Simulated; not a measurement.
## Energy, volume and coordination in Ge₅F

All numbers below come from DFT PBE, scalar-relativistic, plane waves, PAW. Settings: cutoff 420 eV, Γ-centred meshes spaced at most about 0.3 Å⁻¹, and about 0.25 Å⁻¹ or finer for metals (2π included), Gaussian smearing. No spin polarisation.

All energies are static (0 K, no zero-point motion). Rows are sorted by volume; energies count from the lowest form computed. Coordination counts Ge atoms around F (those within 1.25 times the shortest such distance or 1.15 times the sum of covalent radii; a plus sign parts nearer from farther groups; the shortest distance is added where it is long for a bond).

```
row    form    source  atoms       coordination  V (Å³/atom)  gap on mesh (eV)  ΔE (meV/atom)
  1  P6/mmm  invented      6    F 14 from 2.8 Å         17.3                 0              0
  2   P-62m  invented      6    F 12 from 2.9 Å         17.8                 0             40
  3   F-43m  invented      6    F 16 from 3.2 Å         19.0                 0              ?
  4  P6/mmm  invented      6  F 6+12 from 3.0 Å         19.8                 0            149
  5  I4/mmm  invented      6     F 8 from 2.8 Å         20.4                 0            156
  6  P4/mmm  invented      6                F 2         24.4                 0            253
```

The cell of row 3:

Space group F-43m (No. 216). a = 7.696 Å, b = 7.696 Å, c = 7.696 Å, α = 90.00°, β = 90.00°, γ = 90.00°
```
atom  site  symmetry       x       y       z
  Ge    4c      -43m  0.2500  0.2500  0.2500
  Ge   16e       .3m  0.1255  0.3745  0.8745
   F    4a      -43m  0.0000  0.0000  0.0000
```

Q: How far above the lowest form does the open row lie?

A: 195 meV/atom, which puts it above row 5 and below row 6. Counting Ge atoms around F, row 3 has F 16 from 3.2 Å and the lowest form (row 1) has F 14 from 2.8 Å. The lowest form (row 1) holds Ge–Ge nets (shortest 2.62 Å); in row 3 the shortest Ge–Ge distance is 2.71 Å, near bonding range too.

An observed structure of this formula, if there is one, may be missing.

No dispersion correction is applied, so the spacing and binding between layers, chains or molecules are poorly described (P4/mmm), and this can change margins and order among such cells. Cells relaxed within their symmetry can be saddle points. Some candidate types were left out of the draw beforehand, so a known form may be missing.
